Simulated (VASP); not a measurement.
# ZnS: on-the-fly training of a machine-learned force field

ZnS, F-43m (no. 216), 64 atoms in the cell. PBE, machine-learned force field (on-the-fly training); PAW potentials Zn, S (PBE set).

Atoms in the training cell: 64; Temperature the field is meant for (K): 700; Ensemble of the training: NpT, Langevin, temperature ramp.

## Input

INCAR:
```
PREC = Normal
ENCUT = 360
EDIFF = 1E-6
ISMEAR = 0
SIGMA = 0.05
ALGO = Normal
LREAL = Auto
LASPH = True
NELM = 80
NELMIN = 4
LWAVE = False
LCHARG = False
GGA = PE
NCORE = 4
IBRION = 0
NSW = 4500
POTIM = 2
TEBEG = 210
TEEND = 910
ISYM = 0
MDALGO = 3
LANGEVIN_GAMMA = 10 10
ISIF = 3
RANDOM_SEED = 20696 0 0
LANGEVIN_GAMMA_L = 5
PMASS = 100
ML_LMLFF = True
ML_MODE = train
NWRITE = 0
ML_MCONF = 600
ML_MB = 1200
```

KPOINTS:
```
k-points
0
Gamma
  1 1 1
```

POSCAR:
```
ZnS
1.0
   10.808000000000      0.000000000000      0.000000000000
    0.000000000000     10.808000000000      0.000000000000
    0.000000000000      0.000000000000     10.808000000000
Zn S
32 32
Direct
    0.870548123102      0.367647896027      0.373621234518
    0.127334077932      0.631306697997      0.375609028864
    0.121932009694      0.370643336295      0.629156619749
    0.384075405494      0.376514260414      0.368153245759
    0.619680244974      0.633882415372      0.376126290380
    0.865384151504      0.874535365325      0.368542416876
    0.121506542779      0.122290863305      0.371040081209
    0.628072049243      0.374649781799      0.621727805747
    0.877274081199      0.629606894747      0.615878848789
    0.123574777241      0.869555436587      0.624038738574
    0.867841864840      0.375114861551      0.874789679454
    0.123310486209      0.619182495345      0.872800571815
    0.118941549398      0.367476635384      0.126247885265
    0.368841506636      0.881496832538      0.378978095795
    0.613909233758      0.126510708009      0.368883882526
    0.375183515286      0.625242220536      0.613961344625
    0.623704168077      0.873579996125      0.630340491480
    0.868441264945      0.129097197804      0.618899114935
    0.373160857368      0.370334160797      0.883042549716
    0.628154402849      0.638499625293      0.878563562430
    0.879690929314      0.879667003384      0.871632430408
    0.124611241044      0.132496607334      0.872798570882
    0.626048109907      0.374882179161      0.128382030863
    0.872974229782      0.624154171602      0.126345566776
    0.125571927120      0.870198152778      0.129972888841
    0.367791555099      0.118332075044      0.617880319422
    0.380368091852      0.872998103059      0.869609346529
    0.618693441557      0.127337885663      0.869144111792
    0.367938129848      0.628408547719      0.118356544816
    0.623210002864      0.874962463692      0.122527745927
    0.874699700435      0.132432125272      0.122130491381
    0.368009027615      0.114803410223      0.123863252497
    0.498044465153      0.001471637159     -0.002577227563
    0.747342865675      0.245995656470     -0.002885416945
    0.750889489487     -0.002111506628      0.250557597259
    0.010554333087      0.002659797284     -0.008749573531
    0.259623591334      0.251930849574     -0.005226202552
    0.505035430927      0.500098014124     -0.003415350850
    0.746483111073      0.744485019669      0.000267129815
    0.255933475354     -0.001804508321      0.252336181301
    0.510412542860      0.243257268877      0.251429620599
    0.748298832752      0.494119599742      0.244305067361
    0.499915145393      0.002408568160      0.497048909211
    0.750301946027      0.254009300450      0.501646342970
    0.754822373370      0.002561411592      0.752709135875
    0.010140455579      0.503459503370      0.000718751660
    0.253941212824      0.744897536961     -0.001874748996
    0.004403520656      0.253501776647      0.258595642251
    0.250058140427      0.491881970075      0.260810031074
    0.506067132553      0.744122479088      0.257637807198
    0.000179882303     -0.010069922853      0.497666429008
    0.247174849182      0.258831503481      0.495602875488
    0.498592057696      0.498463578052      0.497896154166
    0.744925569609      0.751216248570      0.505977820021
    0.253463976598     -0.005148958823      0.743616862932
    0.500660474946      0.246077460232      0.746501671083
    0.740675270658      0.510828043686      0.755088559322
   -0.005406591406      0.755041877869      0.257452741150
   -0.013265470113      0.496952564107      0.497846188648
    0.253598747985      0.749325691586      0.498720773487
   -0.000324045461      0.260288632723      0.761991009270
    0.247086455753      0.494858008920      0.764947556333
    0.494561003147      0.746816791166      0.750203080178
    0.002682714161      0.755712632584      0.752170487907
```

Commands:
```
cat potpaw_PBE.64/Zn/POTCAR potpaw_PBE.64/S/POTCAR > POTCAR
# POSCAR: the crystal's sites, moved at random by about 0.06 A along each axis
mpirun -np 8 vasp_gam > vasp.out
cp ML_ABN ../ML_AB.train
cp ML_FFN ../ML_FF.train
```

## Result

- MD steps with a DFT calculation: 237
- MD steps: 4500
- Force error on the training data while learning (meV/Å): 12.9
- Energy error on the training data while learning (meV/atom): 0.144
- Last threshold of the force error (eV/Å): 0.0102

Errors on the training data as learning went on:

| MD step | Energy (meV/atom) | Forces (meV/Å) | Stress (kbar) |
|---|---|---|---|
| 1 | 0.412 | 18.8 | 136.66 |
| 6 | 0.008 | 13.4 | 0.05 |
| 11 | 0.020 | 10.9 | 0.10 |
| 164 | 0.041 | 8.6 | 0.25 |
| 612 | 0.069 | 9.7 | 0.28 |
| 1012 | 0.065 | 9.4 | 0.27 |
| 1466 | 0.071 | 9.5 | 0.27 |
| 1948 | 0.077 | 9.7 | 0.26 |
| 2471 | 0.084 | 10.0 | 0.26 |
| 2927 | 0.089 | 10.4 | 0.25 |
| 3606 | 0.104 | 11.0 | 0.24 |
| 3728 | 0.113 | 11.6 | 0.25 |
| 4246 | 0.134 | 12.3 | 0.25 |
| 4500 | 0.144 | 12.9 | 0.25 |

DFT calculations in each fifth of the run: 61, 50, 38, 35, 53.

ML_LOGFILE:
```
ML_LOGFILE 0.2.5

* MEMORY INFORMATION ********************

Estimated memory consumption for ML force field generation (MB):

Persistent allocations for force field  :    402.4
|
|-- CMAT for basis  :     30.6
|-- SINV for basis  :      7.6
|-- FMAT for basis  :    336.3
|-- DESC for basis  :      3.3
|-- DESC product matrix  :      3.9

Persistent allocations for ab initio data     :      3.3
|
|-- Ab initio data  :      3.1
|-- Ab initio data (new)  :      0.1

Temporary allocations for sparsification  :    170.2
|
|-- SVD matrices  :    170.1

Other temporary allocations  :     23.6
|
|-- Descriptors  :      4.7
|-- Regression  :     13.5
|-- Prediction  :      5.4

Total memory consumption  :    606.8

********************

* MACHINE LEARNING SETTINGS ********************

General settings
------------------------------------------------------------
Machine learning operation mode in strings (supertag)  :         train (I) ML_MODE
Machine learning operation mode  :             0     ML_ISTART
Machine learning force field type  :        kernel     ML_TYPE
Controls the verbosity of the output at each MD step when machine learning is used  :             1     ML_OUTPUT_MODE
[... 436 lines left out ...]

Program part                                         system clock (sec)       cpu time (sec)
---------------------------------------------------|--------------------|-------------------
Setup (file I/O, parameters,...)                   |              0.385 |              0.364
Descriptor and design matrix                       |             80.720 |             80.209
Sparsification of configurations                   |              9.551 |              9.513
Regression                                         |             18.757 |             18.535
Prediction                                         |            148.297 |            146.638
---------------------------------------------------|--------------------|-------------------
TOTAL                                              |            257.710 |            255.259

********************
```

Limits: These errors are on the data that the field was fitted to, not on fresh structures.

VASP 6.6.1 took 4635 s on 8 cores (Intel Xeon 6975P-C (Granite Rapids)), a shared host.
